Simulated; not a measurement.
# ThCr2Si2-type SrFe2As2

Computed with an electronic-structure code (plane waves, PAW, 500 eV cutoff): r²SCAN, scalar-relativistic, collinear spin, Γ-centred 10×10×10 mesh, 0.05 eV Gaussian smearing. The datasets are the program's generated set soft_2.

Space group I4/mmm (No. 139). a = 3.882 Å, b = 3.882 Å, c = 13.008 Å, α = 90.00°, β = 90.00°, γ = 90.00°
```tsv
atom	site	symmetry	x	y	z
Sr	2a	4/mmm	0.0000	0.0000	0.0000
Fe	4d	-4m2	0.0000	0.5000	0.2500
As	4e	4mm	0.0000	0.0000	0.3670
```

The Crystallography Open Database holds a cell of this formula and space group, from which this one stands far in volume, proportions or bonds. The database's entry of this formula in the relaxed cell's space group, I4/mmm, has axes of 3.924 × 3.924 × 12.364 Å and 19.04 Å³/atom (2008), the relaxed one 3.882 × 3.882 × 13.008 Å and 19.60.

Magnetic state: ferromagnetic, site spin moments Fe 2.99 μB.

Q: Which orbitals carry the states at the Fermi level, and how many states are there?

A: Within 0.1 eV of it: Fe 3d 61 %, As 4p 36 % (shares among the projected shells). The density of states at the Fermi level is about 2.6 states/eV per cell, averaged over 0.3 eV.

Density of states (tetrahedra, averaged over 0.3 eV; states/eV per cell of 5 atoms; energy in eV from the Fermi level; projections on Löwdin-orthogonalised atomic orbitals, summed over sites):

```csv
E,total,As 4p,Fe 3d up,Fe 3d down,Fe 4s,Sr 5s
-5.80,0.7,0.3,0.3,0.0,0.1,0.0
-5.50,3.1,1.5,1.0,0.0,0.4,0.1
-5.20,4.5,2.2,1.2,0.2,0.5,0.1
-4.90,3.4,1.7,1.0,0.2,0.4,0.1
-4.60,5.1,2.0,2.4,0.1,0.3,0.0
-4.30,4.3,1.2,2.7,0.1,0.1,0.0
-4.00,5.5,1.6,3.4,0.2,0.1,0.1
-3.70,6.5,1.6,4.2,0.3,0.1,0.1
-3.40,7.2,1.9,4.7,0.3,0.1,0.0
-3.10,7.6,2.2,4.5,0.5,0.1,0.0
-2.80,5.9,2.4,2.0,1.1,0.1,0.0
-2.50,2.8,1.4,0.7,0.5,0.0,0.0
-2.20,2.4,1.4,0.4,0.4,0.0,0.0
-1.90,1.7,0.9,0.3,0.3,0.0,0.0
-1.60,2.0,0.7,0.4,0.7,0.0,0.0
-1.30,3.5,1.1,1.1,1.1,0.1,0.1
-1.00,3.4,1.0,0.7,1.3,0.0,0.0
-0.70,3.5,1.0,0.5,1.6,0.0,0.0
-0.40,4.4,1.2,0.4,2.3,0.0,0.0
-0.10,3.1,1.0,0.3,1.4,0.0,0.0
0.20,3.1,0.7,0.2,1.9,0.0,0.0
0.50,2.2,0.7,0.2,1.2,0.0,0.0
0.80,3.1,0.7,0.1,2.1,0.0,0.0
1.10,4.3,0.4,0.0,3.6,0.0,0.0
1.40,3.2,0.2,0.0,2.4,0.1,0.1
1.70,4.3,0.6,0.0,3.0,0.1,0.1
2.00,4.2,0.7,0.0,2.6,0.1,0.0
2.30,2.1,0.4,0.0,0.7,0.1,0.0
2.60,1.7,0.4,0.0,0.4,0.1,0.0
2.90,1.6,0.3,0.0,0.3,0.1,0.1
3.20,1.4,0.1,0.0,0.2,0.1,0.1
3.50,1.7,0.1,0.0,0.2,0.2,0.1
3.80,2.5,0.2,0.0,0.1,0.4,0.2
4.10,3.4,0.2,0.0,0.1,0.5,0.3
4.40,3.9,0.2,0.0,0.2,0.6,0.4
4.70,4.3,0.2,0.0,0.2,0.5,0.3
5.00,3.6,0.2,0.0,0.2,0.4,0.2
```

The run wasn't fully tested for a lower electronic state. Site moments are of spin, integrated over atomic spheres.

The run behind this (5 atoms in its input, 3 SCF iterations) took 2.3 min of wall time on 4 threads of Arm Neoverse V1, with a peak memory of 2.1 GiB. Launch command: `dft run input.yaml --threads 4 --pin off --max-ram 7168MiB --backend cpu --events-out ev --progress --plain --runs-dir out`. The host was shared, and the program was a development build.
